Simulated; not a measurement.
Zn (triangular monolayer), DFT, PBE, all-electron LAPW, scalar-relativistic, on 2 threads of AMD EPYC (Zen 3) (shared host).

Command: `dft run input.yaml --threads 2 --pin off --max-ram 4096MiB --backend cpu --events-out ev --progress --plain --runs-dir out`

```yaml
crystal:
  lattice:
    - [2.8103159352, 0.0, 0.0]
    - [-1.4051579676, 2.4338049925, 0.0]
    - [0.0, 0.0, 16.0]
  atoms:
    - { symbol: Zn, position: [0.0, 0.0, 0.5] }
kpoints:
  mp_grid: { grid: [12, 12, 1] }
  band_path:
    path:
      - [0.0, 0.0, 0.0]
      - [0.5, 0.0, 0.0]
      - [0.3333333333, 0.3333333333, 0.0]
      - [0.0, 0.0, 0.0]
      - [0.0, 0.0, 0.5]
      - [0.5, 0.0, 0.5]
      - [0.3333333333, 0.3333333333, 0.5]
      - [0.0, 0.0, 0.5]
      - [0.5, 0.0, 0.5]
    npoints: 8
scf:
  occupations: { method: fermi_dirac, width: 0.03 }
hamiltonian:
  xc: pbe
  pseudopotentials: { kind: all_electron, lapw: { basis_error: 0.001 } }
output:
  forces: true
  stress: true
  eigenvalues: true
efield:
  axis: 3
  amplitude: 0
  dipole_correction: true
```

(1) How large is the problem that the program sets up?

(2) About how long does it take?

Results:

(1) 19 irreducible k-points, 891 plane waves at Γ, 14 bands.

(2) 19 s of wall time for 8 SCF iterations. Times on shared machines scatter by tens of per cent.
